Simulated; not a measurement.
LuBi in the zincblende structure was relaxed with 5 functionals, cell and atoms free, the symmetry of the start kept (meshes: PBE 6×6×6, r2SCAN 6×6×6, PBEsol 6×6×6, LDA 6×6×6, HSE06 4×4×4). Computed, not measured; no magnetism was allowed, and whether the structure is a known phase isn't checked.

The r2SCAN result:
```
Lu Bi
1.0
     0.00000    3.46236    3.46236
     3.46236    0.00000    3.46236
     3.46236    3.46236    0.00000
Lu Bi
1 1
Direct
  0.00000 0.00000 0.00000
  0.25000 0.25000 0.25000
```

The symmetry is F-43m (No. 216, cubic); conventional cell a = 6.925 Å, 41.51 Å³ an atom. Lu has 4 Bi at 3.00 Å; Bi has 4 Lu at 3.00 Å.

(1) How does the cell change with PBEsol?

(2) How does the cell change with HSE06?

(3) Held at the r2SCAN cell, what mean stress do LDA and PBE find, and does its sign point to their own minimum?

## Answers

(1) a = 6.875 Å; the volume differs by -2.2 % from r2SCAN's. Lu has 4 Bi at 2.98 Å; Bi has 4 Lu at 2.98 Å.

(2) a = 6.960 Å; the volume differs by +1.6 % from r2SCAN's. Lu has 4 Bi at 3.01 Å; Bi has 4 Lu at 3.01 Å.

(3) Yes. LDA -2.10 GPa, and its relaxed volume is -5.7 % from r2SCAN's; PBE +0.88 GPa, and its relaxed volume is +2.6 % from r2SCAN's. Compression counts positive, so a positive stress asks for a larger cell.

Wall-clock times with 2 atoms in the input: LDA single point, 2.6 s; PBE band structure, 4.8 s; LDA relaxation, 8.4 s; PBEsol relaxation, 8.6 s; PBE relaxation, 12 s; r2SCAN relaxation, 14 s; HSE06 relaxation, 72 s. They ran on 2 threads of Arm Neoverse V2. Each time covers all that its run computed. The hosts were shared, so the times are rough. The program was a development build.
